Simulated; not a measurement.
Theory: DFT PBE, scalar-relativistic, plane waves, PAW. All cells share a 420 eV cutoff and Γ-centred k meshes spaced about 0.3 Å⁻¹ or finer (0.25 for metals, 2π included). No spin polarisation.

Relaxed structures of Si7N, with energies over the first row. Coordination counts Si atoms around N (those within 1.25 times the shortest such distance or 1.15 times the sum of covalent radii).

```csv
#,form,sites,V (Å³/atom),coordination,ΔE (meV/atom)
1,R-3m,"Si 6c, 18h, 18h; N 6c",18.2,N 3,0
2,P6_3mc,"Si 2b, 6c, 6c; N 2b",17.3,N 4,46
```

A further structure, relaxed alike:

Space group P-43m (No. 215). a = 5.190 Å, b = 5.190 Å, c = 5.190 Å, α = 90.00°, β = 90.00°, γ = 90.00°
| atom | site | symmetry | x | y | z |
| --- | --- | --- | --- | --- | --- |
| Si | 4e | .3m | 0.2249 | 0.2249 | 0.2249 |
| Si | 3c | -42.m | 0.0000 | 0.5000 | 0.5000 |
| N | 1a | -43m | 0.0000 | 0.0000 | 0.0000 |

Problem. Where does it fall in the ranking, and at what energy?

Solution. It is the highest, 121 meV/atom above row 1, with space group P-43m (No. 215) and 17.5 Å³/atom. Counting Si atoms around N, this cell has N 4 and row 1 has N 3. This cell and row 1 both hold Si–Si bonds in all directions. Si on a site of symmetry 3m has 1 N at 2.02 Å and 3 Si at 2.33 Å; Si on a site of symmetry -42m has 4 Si at 2.33 Å; around N lie 4 Si at 2.02 Å.

Even the lowest cell shown lies +0.03 eV/atom against the elements' standard structures at this level. Trial moments fell under 0.15 μB along the way in R-3m, P6_3mc and P-43m; another start might hold them. With atoms moved at random, row 1 and row 2 came back. The further cell had no clear such test and can be a saddle point. Some candidate types were left out of the draw beforehand, so a known form may be missing.

Wall time of the runs, where recorded: PBE single point (5 runs, 8 to 16 atoms), 3.2 to 10 s each on one thread; PBE cell relaxation (3 runs, 8 to 16 atoms), 7.8 to 47 s each on one thread; PBE phonon run, 3.6 min on 3 threads. They ran on AMD EPYC 9R45 (Zen 5). Launch command of the longest: `dft run input.yaml --threads 3 --pin off --max-ram 7680MiB --backend cpu --events-out ev --progress --plain --runs-dir out`. Each time covers all that its run computed. The hosts were shared, and the program was a development build.
